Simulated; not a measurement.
All numbers below come from DFT PBE, scalar-relativistic, plane waves, PAW. All cells share a 420 eV cutoff and Γ-centred k meshes spaced at most about 0.3 Å⁻¹ (about 0.25 or finer for metals, 2π included). No spin polarisation.

The zero of energy is the elements' standard structures at the same level (N₂ as a molecule); no fitted shifts are applied.

Temperature and zero-point effects are left out. Larger cells and other orderings weren't all tried, so the list isn't exhaustive. Kohn–Sham gaps at this level usually fall short of measured ones.

A search for InGa3N4 gave 5 distinct relaxed structures, 1 of them from databases. Coordination counts N atoms around Ga and In (those within 1.25 times the shortest such distance or 1.15 times the sum of covalent radii). Cells relaxed within their symmetry can be saddle points.

**Question.** Which structure of InGa3N4 came out lowest?

**Answer.** The one with In and Ga ordered on zinc blende sites, space group P-43m (No. 215), reached from: In and Ga ordered on zinc blende sites. It has a = 4.673 Å, 12.8 Å³/atom, a gap of 0.84 eV on the mesh. In is surrounded by 4 N at 2.14 Å; around Ga lie 4 N at 1.99 Å; around N lie 3 Ga at 1.99 Å and 1 In at 2.14 Å. Its energy over the elements is −0.254 eV/atom. It lies below the elements, which doesn't yet make it stable against other compounds or structures. It is an invented cell; the lowest one relaxed from a database has In and Ga ordered on wurtzite sites, space group P3m1 (No. 156) and lies 9 meV/atom higher.

```yaml
crystal:
  lattice:
    - [4.67336, 0.00000, 0.00000]
    - [0.00000, 4.67336, 0.00000]
    - [0.00000, 0.00000, 4.67336]
  atoms:
    - { symbol: In, position: [0.50000, 0.50000, 0.50000] }
    - { symbol: Ga, position: [0.50000, 0.00000, 0.00000] }
    - { symbol: Ga, position: [0.00000, 0.00000, 0.50000] }
    - { symbol: Ga, position: [0.00000, 0.50000, 0.00000] }
    - { symbol: N, position: [0.76415, 0.23585, 0.76415] }
    - { symbol: N, position: [0.76415, 0.76415, 0.23585] }
    - { symbol: N, position: [0.23585, 0.23585, 0.23585] }
    - { symbol: N, position: [0.23585, 0.76415, 0.76415] }
```

**Question.** How much higher is the Pmmm structure with 10.6 Å³/atom and coordination In 6, Ga 6 (reached from: In and Ga ordered on rock salt sites)?

**Answer.** 0.42 eV/atom. It has no gap on its mesh.

**Question.** How much higher is the P4/mmm structure with 10.7 Å³/atom and coordination In 6, Ga 6 (reached from: In and Ga ordered on rock salt sites)?

**Answer.** 0.43 eV/atom. It has no gap on its mesh.

Some candidate types were left out of the draw beforehand, so a known form may be missing.
